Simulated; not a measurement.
## ¹⁹⁷Au nuclear quadrupole resonance in Au

Cell: an entry of the Crystallography Open Database (COD) whose atoms were relaxed with PBE, the cell held.

```
Au
1.0
     2.90000    0.00000    0.00000
    -1.45000    2.51147    0.00000
     0.00000    0.00000    4.88000
Au
2
Direct
  0.33333 0.66667 0.75000
  0.66667 0.33333 0.25000
```

Sites (sets of like atoms) are named by element and the number of their first atom in this list.

Method: Kohn–Sham DFT, r2SCAN, plane waves and PAW, scalar-relativistic, 500 eV cutoff, Γ-centred 18×18×10 k-points, Fermi–Dirac smearing 0.05 eV.

¹⁹⁷Au: I = 3/2, Q = 547.0 mb (year-2017 value). Static lattice, zero field.

Problem. Predict the zero-field ¹⁹⁷Au lines of each site.

Solution. For I = 3/2 there is one line, ν = (|C_Q|/2)(1 + η²/3)^½.

```json
{"site": "Au", "atoms": "1, 2", "V_zz (10²¹ V/m²)": "1.21", "C_Q (MHz)": "16.0", "η": "0.00", "line frequencies (MHz)": "7.99"}
```

An axis of threefold or higher order runs through Au, so V_zz lies along it and η is zero.

The run finds no gap above 0.1 eV (a metal, or nearly one), so the gradients can move by 10 % or more with the k-mesh. Spin–orbit coupling is left out, which by the program's warning shifts gradients at and beside heavy atoms such as Au by some per cent, and by up to a factor of two. With these PAW files V_zz is typically within 2 to 3 % of all-electron values, but misses above 10 % occur on Au.

The run took 25 s of wall time (25 s of CPU time) and 0.53 GiB at its peak, on 1 thread of Arm Neoverse V1 (aarch64; 8 cores open to the job, memory cap 3.0 GiB, no GPU), a shared host with a load of 0.5 a core.
